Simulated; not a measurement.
Theory: DFT PBE, scalar-relativistic, plane waves, PAW. Settings: cutoff 420 eV, Γ-centred meshes spaced at most about 0.3 Å⁻¹, and about 0.25 Å⁻¹ or finer for metals (2π included), Gaussian smearing. No spin polarisation.

Each guess is relaxed in cell and atoms at zero pressure, on a coarse mesh first where it starts far from rest and then on a converged one. The steps can't lower the symmetry of the start, but it can rise. Energies are static (0 K, no zero-point motion).

Two unrelaxed guesses for TiBMoC₂:

Guess 1.

```xyz
5
Lattice="3.7887 0.0000 0.0000 -1.8944 3.2811 0.0000 0.0000 0.0000 6.4498" Properties=species:S:1:pos:R:3 pbc="T T T"
Ti    1.8944    1.0937    2.3649
B     0.0000    2.1874    0.1692
Mo    0.0000    0.0000    3.8913
C     0.0000    0.0000    1.7215
C     1.8944    1.0937    4.7528
```

Guess 2.

```xyz
5
Lattice="2.7081 0.0000 0.0000 0.0000 4.7184 0.0000 0.0000 0.0000 5.3857" Properties=species:S:1:pos:R:3 pbc="T T T"
Ti    1.3540    2.3592    4.3570
B     0.0000    2.3592    3.1458
Mo    1.3540    2.3592    1.8724
C     0.0000    1.3133    0.5116
C     0.0000    3.4051    0.5116
```

Question: Where do they end, and which end is lower?

Answer: Guess 1 ends lower, by 0.72 eV/atom. Guess 1: P3m1 at 16.0 Å³/atom → P3m1 at 10.3 Å³/atom; Guess 2: Pmm2 at 13.8 Å³/atom → Pmm2 at 17.0 Å³/atom. The shortest distance is 1.73 Å (B–C) in the end of guess 1 and 1.51 Å (C–C) in the end of guess 2. The end of guess 2 holds C–C pairs (shortest 1.51 Å); in the end of guess 1 the shortest C–C distance is 2.97 Å. End of guess 1. Conventional cell: a = 2.974 Å, c = 6.697 Å. Around Ti lie 3 C at 1.97 Å, 1 C at 2.22 Å, 3 B at 2.61 Å, 6 Ti at 2.97 Å and 3 Mo at 3.34 Å; around B lie 3 C at 1.73 Å, 3 Mo at 2.53 Å and 3 Ti at 2.61 Å; around Mo lie 1 C at 1.91 Å, 3 C at 2.36 Å, 3 B at 2.53 Å, 6 Mo at 2.97 Å and 3 Ti at 3.34 Å; around C on its first site lie 1 Mo at 1.91 Å and 3 Ti at 1.97 Å; 1 more site not described. End of guess 2. Conventional cell: a = 2.937 Å, b = 4.821 Å, c = 5.998 Å. Around Ti lie 4 C at 2.18 Å, 2 B at 2.19 Å, 1 Mo at 2.74 Å, 2 Ti at 2.94 Å and 1 Mo at 3.25 Å; around B lie 2 Ti at 2.19 Å and 2 Mo at 2.19 Å; Mo is surrounded by 4 C at 2.12 Å, 2 B at 2.19 Å, 1 Ti at 2.74 Å, 2 Mo at 2.94 Å and 1 Ti at 3.25 Å; C is surrounded by 1 C at 1.51 Å, 2 Mo at 2.12 Å and 2 Ti at 2.18 Å.

Ends held by symmetry can be saddle points. Even the lowest of the cells shown lies +0.13 eV/atom against the elements. No dispersion correction is applied, so the spacing and binding between layers, chains or molecules are poorly described (Pmm2), and this can change margins and order among such cells. Some types were kept out of the candidates beforehand, so the set may lack a known form.
